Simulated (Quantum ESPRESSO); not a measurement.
# EuSe: single point with PBE+U

EuSe:

```
CELL_PARAMETERS angstrom
1.61010 0.92959 5.13723
-1.61010 0.92959 5.13723
0.00000 -1.85918 5.13723
ATOMIC_POSITIONS crystal
Eu 0.50000 0.50000 0.50000
Se 0.00000 0.00000 0.00000
```

The cell comes from a database or a generator and needn't be the stable form of this composition.

```yaml
Program: Quantum ESPRESSO 7.5
Task: single point
Functional: PBE
Potentials_or_basis: JTH 2.0 PBE
Cutoff: 680 eV
Density_cutoff: 4082 eV
k_mesh: 4 × 4 × 4
Occupations: gaussian, width 0.05 eV
Spin: collinear spin, ferromagnetic start
Starting_moments: "[7.0, 0.0] μB"
Fixed_moment: 7 μB
Hubbard_terms: Eu f U = 1 eV
Hubbard_projectors: ortho-atomic
Double: 3
Magnetic_state_asked_for: fm
Moments_locked: total
Start_of_the_occupations: random7
Formal_shell_electrons: 1 f7
Mixing_beta: 0.3
Iterations_with_occupations_held: 8
Nosym: yes
SCF_threshold: 8e-08 Ry
Most_SCF_iterations: 120
Mixing_ndim: 12
```

The net moment is 7.00 μB per cell. The absolute moment is 7.48 μB per cell. The site moments are Eu +6.91; Se -0.23 μB. The valence electrons inside the program's atomic spheres are Eu 15.17; Se 5.24.

Eigenvalues of the final occupation matrices:
```tsv
site	spin	trace	eigenvalues
Eu 1 4f	1	6.30	0.88 0.89 0.89 0.91 0.92 0.92 0.92
Eu 1 4f	2	0.02	0.00 0.00 0.00 0.00 0.00 0.01 0.01
```

Wall time 7.9 min on 1 thread of Arm Neoverse V1 (shared host), peak memory 0.37 GiB.

Caveat: the k mesh is coarse (spacing up to 0.57 Å⁻¹), so the values aren't converged; spin-orbit coupling is left out, which moves the levels of the heavy elements; the total moment is fixed, so each spin has its own Fermi level; a cell with one magnetic atom can't hold antiferromagnetic order, which such compounds often take. The state reached can hang on the start; a lower one may exist.
